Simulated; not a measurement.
B-11 NMR of the central transition in Li₁₀B₁₄Cl₂O₂₅

Cell: a Materials Project structure (computed, not necessarily an observed phase) whose atoms were relaxed with PBE, the cell held.

Space group F23 (No. 196); a = 12.2357 Å.

| site | Wyckoff | site symmetry | x | y | z |
| --- | --- | --- | --- | --- | --- |
| Li1 | 16e | .3. | 0.8658 | 0.1342 | 0.8658 |
| Li5 | 24g | 2.. | 0.4571 | 0.7500 | 0.2500 |
| B11 | 16e | .3. | 0.6010 | 0.6010 | 0.3990 |
| B15 | 16e | .3. | 0.0810 | 0.9190 | 0.0810 |
| B19 | 24f | 2.. | 0.7495 | 0.5000 | 0.5000 |
| Cl25 | 4d | 23. | 0.2500 | 0.7500 | 0.2500 |
| Cl26 | 4c | 23. | 0.7500 | 0.2500 | 0.7500 |
| O27 | 48h | 1 | 0.1799 | 0.5971 | 0.4808 |
| O39 | 48h | 1 | 0.5986 | 0.6828 | 0.4771 |
| O51 | 4a | 23. | 0.0000 | 0.0000 | 0.0000 |

One atom of each set is listed; the run and its k-mesh use a cell of 51 atoms with edges of 8.65, 8.65, 8.65 Å.

Level of theory: DFT, r2SCAN, plane waves and PAW, scalar-relativistic, 500 eV cutoff, Γ-centred 3×3×3 k-points, Fermi–Dirac smearing 0.02 eV.

B-11 has I = 3/2 and Q = 40.59 mb (Pyykkö 2018); at 14.1 T its Larmor frequency is ν₀ = 192.6 MHz. Only the quadrupole interaction is simulated: positions count from each site's isotropic chemical shift, and J coupling is left out, as are shift anisotropy and dipolar coupling, which fast spinning averages.

(1) What does the B-11 spectrum (fast magic-angle spinning) show for each site?

Answers

(1) 

```tsv
site	first shell	C_Q (MHz)	η	P_Q (MHz)	δ_QIS (ppm)	breadth (kHz)
B11	3 O at 1.38 Å	2.51	0.00	2.51	-4.26	1.76
B15	4 O at 1.44–1.72 Å	1.51	0.00	1.51	-1.53	0.631
B19	4 O at 1.48–1.49 Å	0.167	0.40	0.171	-0.0197	0.00876
```

δ_QIS = −(ν_Q²/30ν₀²)[I(I+1) − 3/4](1 + η²/3) × 10⁶ ppm with ν_Q = 3|C_Q|/[2I(2I−1)]; it falls as 1/B₀² in ppm, and the breadth as 1/B₀ in kHz.

An axis of threefold or higher order runs through B11 and B15, so V_zz lies along it and η is zero.

At this cell the principal stresses reach 5 GPa in size with r2SCAN, which can matter for small gradients. The largest force is 0.3 eV/Å, so the atoms aren't at the calculated equilibrium and relaxing them would move these values.

Hardware: 1 thread of Arm Neoverse V2 (aarch64; 8 cores open to the job, memory cap 3.0 GiB, no GPU), a shared host with a load of 0.4 a core. Wall time 1.7 min, CPU time 1.7 min, peak memory 1.7 GiB.
